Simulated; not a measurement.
Computed with DFT PBE, scalar-relativistic, plane waves, PAW. All cells share a 420 eV cutoff and Γ-centred k meshes spaced at most about 0.3 Å⁻¹ (about 0.25 or finer for metals, 2π included). Spin is collinear in cells that carry moments; the others ran without spin or lost their moments.

Each guess is relaxed in cell and atoms at zero pressure, on a coarse mesh first where it starts far from rest and then on a converged one. The steps can't lower the symmetry of the start, but it can rise. Energies are static (0 K, no zero-point motion).

Two unrelaxed guesses for PdWSe4:

A.

```cif
data_structure
_symmetry_space_group_name_H-M 'F-43m'
_symmetry_Int_Tables_number 216
_cell_length_a 8.9261
_cell_length_b 8.9261
_cell_length_c 8.9261
_cell_angle_alpha 90.000
_cell_angle_beta 90.000
_cell_angle_gamma 90.000
_cell_volume 711.18
loop_
_atom_site_label
_atom_site_type_symbol
_atom_site_symmetry_multiplicity
_atom_site_Wyckoff_symbol
_atom_site_fract_x
_atom_site_fract_y
_atom_site_fract_z
_atom_site_occupancy
Pd1 Pd 4 d 0.25000 0.25000 0.75000 1
W1 W 4 b 0.50000 0.00000 0.00000 1
Se1 Se 16 e 0.37700 0.12300 0.87700 1
```

B.

```cif
data_structure
_symmetry_space_group_name_H-M 'P-6m2'
_symmetry_Int_Tables_number 187
_cell_length_a 5.9157
_cell_length_b 5.9157
_cell_length_c 4.8869
_cell_angle_alpha 90.000
_cell_angle_beta 90.000
_cell_angle_gamma 120.000
_cell_volume 148.11
loop_
_atom_site_label
_atom_site_type_symbol
_atom_site_symmetry_multiplicity
_atom_site_Wyckoff_symbol
_atom_site_fract_x
_atom_site_fract_y
_atom_site_fract_z
_atom_site_occupancy
Pd1 Pd 1 a 0.00000 0.00000 0.00000 1
W1 W 1 e 0.66667 0.33333 0.00000 1
Se1 Se 1 c 0.33333 0.66667 0.00000 1
Se2 Se 3 k 0.16599 0.33199 0.50000 1
```

**Question.** Do they relax into the same structure? If not, which is lower?

**Answer.** No. A ends lower, by 0.99 eV/atom. A: F-43m at 29.6 Å³/atom → F-43m at 56.7 Å³/atom; B: P-6m2 at 24.7 Å³/atom → P-6m2 at 25.2 Å³/atom. Counting Se atoms around Pd and W (those within 1.25 times the shortest such distance or 1.15 times the sum of covalent radii, 1.27 where that leaves under three), the end of A has Pd 4, W 4 and the end of B has Pd 3, W 3. The end of B holds Se–Se nets (shortest 2.45 Å); in the end of A the shortest Se–Se distance is 3.79 Å. End of A. Conventional cell: a = 11.080 Å. W has 4 Se at 2.32 Å; Pd is surrounded by 4 Se at 2.48 Å; Se is surrounded by 1 W at 2.32 Å and 1 Pd at 2.48 Å. End of B. Conventional cell: a = 4.906 Å, c = 7.243 Å. Pd is surrounded by 3 Se at 2.83 Å and 3 W at 2.83 Å; W has 3 Se at 2.83 Å and 3 Pd at 2.83 Å; Se on a site of symmetry -6m2 is surrounded by 3 W at 2.83 Å and 3 Pd at 2.83 Å; 1 more site not described.

Ends held by symmetry can be saddle points. Even the lowest of the cells shown lies +0.16 eV/atom against the elements. Weakly bound directions are ill-defined at this level, which has no dispersion term (P-6m2), and this can change margins and order among such cells. These runs have no spin–orbit coupling, which can matter for W. Another magnetic order may lie lower. Some structure types and database cells were kept out of the candidates from the start, so a known form may be missing.
